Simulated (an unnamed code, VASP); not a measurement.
# Cu3O in VASP and in the unnamed code

```
Cu O
1.0
    -2.31535    2.31535    2.31535
     2.31535   -2.31535    2.31535
     2.31535    2.31535   -2.31535
Cu O
3 1
Direct
  0.00000 0.50000 0.50000
  0.50000 0.00000 0.50000
  0.50000 0.50000 0.00000
  0.00000 0.00000 0.00000
```

Alike in both runs: functional PBE; k mesh 14 × 14 × 14; occupations gaussian, width 0.1 eV; no spin polarisation.

The unnamed code relaxed the structure, and its values are those at the end. VASP's run is a single point on that final structure, the one shown.

|  | VASP | unnamed code |
| --- | --- | --- |
| version | VASP 6.6.1 | unnamed code |
| potentials or method | VASP PAW PBE potentials, release 64 (Cu, O) | scalar-relativistic, plane waves, PAW |
| plane-wave cutoff (eV) | 520 | 420 |
| valence electrons in the cell | 39 | 63 |

VASP gave:

| Quantity | Value |
| --- | --- |
| gap on the k mesh at the Fermi level (eV) | none |
| pressure (GPa) | 0.3 |

Problem. Estimate the unnamed code's values.

Solution. gap on the k mesh at the Fermi level (eV): none; pressure (GPa): 0.0.

A gap of «none» marks a metal or a gap that the smearing closes. The two sets of potentials don't hold the same shells in valence.

Caveats: an odd number of electrons without spin polarisation forces a metal; a magnetic or distorted state may lie lower; the run has no spin polarisation; semilocal functionals often make such compounds metallic where correlation or magnetic order opens a gap, which also shifts bond lengths.

Cost of the runs:

|  | VASP | unnamed code |
| --- | --- | --- |
| wall time | not given | 24 s |
| run on | 1 core | 1 thread |
| processor | AMD EPYC 7R43 (Zen 3) | Arm Neoverse V2 |
| launch command | `mpirun -np 1 vasp_std > vasp.out` | `dft run input.yaml --threads 1 --pin off --max-ram 2560MiB --backend cpu --events-out ev --progress --plain --runs-dir out` |

Each time is that of a single run on a host shared with other jobs, which can slow it. The unnamed code's time covers its whole relaxation, of 2 steps. The unnamed code was a development build.
